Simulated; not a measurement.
A relaxation computed with an electronic-structure code, from input to last step.

```yaml
crystal:
  lattice:
    - [4.5920825311, 0.0, 0.0]
    - [0.0, 4.5920825311, 0.0]
    - [0.0, 0.0, 4.5920825311]
  atoms:
    - { symbol: B, position: [0.0, 0.0, 0.0] }
    - { symbol: B, position: [0.5, 0.5, 0.5] }
    - { symbol: Ir, position: [0.0, 0.5, 0.25] }
    - { symbol: Ir, position: [0.0, 0.5, 0.75] }
    - { symbol: Ir, position: [0.25, 0.0, 0.5] }
    - { symbol: Ir, position: [0.75, 0.0, 0.5] }
    - { symbol: Ir, position: [0.5, 0.75, 0.0] }
    - { symbol: Ir, position: [0.5, 0.25, 0.0] }
basis:
  ecutwfc: 420
kpoints:
  mp_grid: { grid: [4, 4, 4] }
hamiltonian:
  xc: pbe
scf:
  occupations: { method: gaussian, width: 0.1 }
  lower_state_search: "off"
output:
  forces: true
  stress: true
  eigenvalues: true
relax:
  adjacent_minimum: "off"
  f_tol: 0.04
  max_steps: 70
  cell: { stress_tol: 0.4 }
```

```bash
dft run input.yaml --threads 1 --pin off --max-ram 2560MiB --backend cpu --events-out ev --progress --plain --runs-dir out
```

The calculation used an electronic-structure code, DFT PBE, scalar-relativistic, plane waves, PAW.

Of 5 frames 5 are shown, positions in Å and forces in eV/Å; the SCF threshold varies from step to step. Steps run on the plane waves of an earlier cell, with a Pulay correction in the pressure. The basis is chosen afresh for the last frame, the zero of the energies, and at times for earlier ones too; energy and pressure step there, also at an unchanged geometry.

```xyz
8
Lattice="4.5921 0.0000 0.0000 0.0000 4.5921 0.0000 0.0000 0.0000 4.5921" Properties=species:S:1:pos:R:3:forces:R:3 pbc="T T T" step=1 free_energy_over_end_meV_per_atom=189.27 pressure_GPa=44.23
B     0.0000    0.0000    0.0000    0.0000    0.0000    0.0000
B     2.2960    2.2960    2.2960    0.0000    0.0000    0.0000
Ir    0.0000    2.2960    1.1480    0.0000    0.0000    0.0000
Ir    0.0000    2.2960    3.4441    0.0000    0.0000    0.0000
Ir    1.1480    0.0000    2.2960    0.0000    0.0000    0.0000
Ir    3.4441    0.0000    2.2960    0.0000    0.0000    0.0000
Ir    2.2960    3.4441    0.0000    0.0000    0.0000    0.0000
Ir    2.2960    1.1480    0.0000    0.0000    0.0000    0.0000
8
Lattice="4.8159 0.0000 0.0000 0.0000 4.8159 0.0000 0.0000 0.0000 4.8159" Properties=species:S:1:pos:R:3:forces:R:3 pbc="T T T" step=2 free_energy_over_end_meV_per_atom=7.58 pressure_GPa=-6.16
B     0.0000    0.0000    0.0000    0.0000    0.0000    0.0000
B     2.4080    2.4080    2.4080    0.0000    0.0000    0.0000
Ir    0.0000    2.4080    1.2040    0.0000    0.0000    0.0000
Ir    0.0000    2.4080    3.6120    0.0000    0.0000    0.0000
Ir    1.2040    0.0000    2.4080    0.0000    0.0000    0.0000
Ir    3.6120    0.0000    2.4080    0.0000    0.0000    0.0000
Ir    2.4080    3.6120    0.0000    0.0000    0.0000    0.0000
Ir    2.4080    1.2040    0.0000    0.0000    0.0000    0.0000
8
Lattice="4.7862 0.0000 0.0000 0.0000 4.7862 0.0000 0.0000 0.0000 4.7862" Properties=species:S:1:pos:R:3:forces:R:3 pbc="T T T" step=3 free_energy_over_end_meV_per_atom=1.36 pressure_GPa=-1.31
B     0.0000    0.0000    0.0000    0.0000    0.0000    0.0000
B     2.3931    2.3931    2.3931    0.0000    0.0000    0.0000
Ir    0.0000    2.3931    1.1966    0.0000    0.0000    0.0000
Ir    0.0000    2.3931    3.5897    0.0000    0.0000    0.0000
Ir    1.1966    0.0000    2.3931    0.0000    0.0000    0.0000
Ir    3.5897    0.0000    2.3931    0.0000    0.0000    0.0000
Ir    2.3931    3.5897    0.0000    0.0000    0.0000    0.0000
Ir    2.3931    1.1966    0.0000    0.0000    0.0000    0.0000
8
Lattice="4.7788 0.0000 0.0000 0.0000 4.7788 0.0000 0.0000 0.0000 4.7788" Properties=species:S:1:pos:R:3:forces:R:3 pbc="T T T" step=4 free_energy_over_end_meV_per_atom=1.05 pressure_GPa=-0.02
B     0.0000    0.0000    0.0000    0.0000    0.0000    0.0000
B     2.3894    2.3894    2.3894    0.0000    0.0000    0.0000
Ir    0.0000    2.3894    1.1947    0.0000    0.0000    0.0000
Ir    0.0000    2.3894    3.5841    0.0000    0.0000    0.0000
Ir    1.1947    0.0000    2.3894    0.0000    0.0000    0.0000
Ir    3.5841    0.0000    2.3894    0.0000    0.0000    0.0000
Ir    2.3894    3.5841    0.0000    0.0000    0.0000    0.0000
Ir    2.3894    1.1947    0.0000    0.0000    0.0000    0.0000
8
Lattice="4.7788 0.0000 0.0000 0.0000 4.7788 0.0000 0.0000 0.0000 4.7788" Properties=species:S:1:pos:R:3:forces:R:3 pbc="T T T" step=5 free_energy_over_end_meV_per_atom=0.00 pressure_GPa=0.02
B     0.0000    0.0000    0.0000    0.0000    0.0000    0.0000
B     2.3894    2.3894    2.3894    0.0000    0.0000    0.0000
Ir    0.0000    2.3894    1.1947    0.0000    0.0000    0.0000
Ir    0.0000    2.3894    3.5841    0.0000    0.0000    0.0000
Ir    1.1947    0.0000    2.3894    0.0000    0.0000    0.0000
Ir    3.5841    0.0000    2.3894    0.0000    0.0000    0.0000
Ir    2.3894    3.5841    0.0000    0.0000    0.0000    0.0000
Ir    2.3894    1.1947    0.0000    0.0000    0.0000    0.0000
```

The start puts this composition into another compound's structure type, which needn't suit it. At the end the space group is Pm-3n (tolerance 0.05 Å).

It took 16 s on 1 thread of Arm Neoverse V2, on a shared host, peak memory 0.37 GiB.

The k mesh is coarse. Spin–orbit coupling is left out, which can shift energies with elements as heavy as these.